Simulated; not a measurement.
**Relaxing an invented Ba₃As₂ structure**

Method: DFT PBE, scalar-relativistic, plane waves, PAW. Cutoff 420 eV, Gaussian smearing, Γ-centred meshes. Cell and atoms relax first on a coarse mesh, the cell is then made exact in the group found at 0.06 to 0.08 Å, and last on a converged mesh; the steps can't lower the symmetry of their start. No spin polarisation.

The cell of Ba₃As₂ is invented: species swapped into a database cell of Y3Au2 (P4/mbm, No. 127), with Ba on the Y sites and As on the Au sites. Its size is a rough estimate.

Space group P4/mbm (No. 127). a = 9.157 Å, b = 9.157 Å, c = 4.286 Å, α = 90.00°, β = 90.00°, γ = 90.00°
```csv
atom,site,symmetry,x,y,z
Ba,2a,4/m..,0.5000,0.5000,0.0000
Ba,4h,m.2m,0.6612,0.1612,0.5000
As,4g,m.2m,0.1345,0.6345,0.0000
```

Formation energies are uncorrected and refer to the elements' standard structures at the same level.

Problem. Describe the relaxed structure.

Solution. The symmetry stays P4/mbm (No. 127). The volume per atom grows by 1.0 %, from 35.9 to 36.3 Å³. The shortest distance goes from 3.40 Å (Ba–As) to 3.35 Å (Ba–As). Conventional cell: a = 9.096 Å, c = 4.387 Å. Around Ba on a site of symmetry 4/m lie 4 As at 3.38 Å and 10 Ba at 4.17–4.39 Å; around Ba on a site of symmetry m2m lie 6 As at 3.35–3.54 Å, 1 Ba at 3.45 Å, 4 Ba at 4.17 Å and 2 Ba at 4.39 Å; As is surrounded by 8 Ba at 3.35–3.54 Å.

```cif
data_structure
_symmetry_space_group_name_H-M 'P4/mbm'
_symmetry_Int_Tables_number 127
_cell_length_a 9.0960
_cell_length_b 9.0960
_cell_length_c 4.3874
_cell_angle_alpha 90.000
_cell_angle_beta 90.000
_cell_angle_gamma 90.000
_cell_volume 363.00
loop_
_atom_site_label
_atom_site_type_symbol
_atom_site_symmetry_multiplicity
_atom_site_Wyckoff_symbol
_atom_site_fract_x
_atom_site_fract_y
_atom_site_fract_z
_atom_site_occupancy
Ba1 Ba 2 a 0.50000 0.50000 0.00000 1
Ba2 Ba 4 h 0.63394 0.13394 0.50000 1
As1 As 4 g 0.16963 0.66963 0.00000 1
```

Problem. Give its energy and gap.

Solution. The energy over the elements is −1.00 eV/atom. The gap on the 4×4×8 mesh of the 10-atom cell is 0 eV (the bands overlap slightly).

The last run used Gaussian smearing of 0.10 eV. The zero gap may come from the functional, which often closes small gaps, or the cell may be a true semimetal. The reference form of As is held partly by dispersion forces, which this level lacks. A structure relaxed within its symmetry needn't be a true minimum. Another cell of the same search, in P-3m1, lies 85 meV/atom lower, so this cell isn't the stable form at this level.

Time and hardware: 3 of the runs behind this (PBE cell relaxation; inputs of 5 to 10 atoms) took 39 s to 4.9 min of wall time each, on one thread of Intel Xeon Platinum 8259CL (Skylake/Cascade Lake). Launch command: `dft run input.yaml --threads 1 --pin off --max-ram 2560MiB --backend cpu --events-out ev --progress --plain --runs-dir out`. The hosts were shared, so the times are rough. The program was a development build.
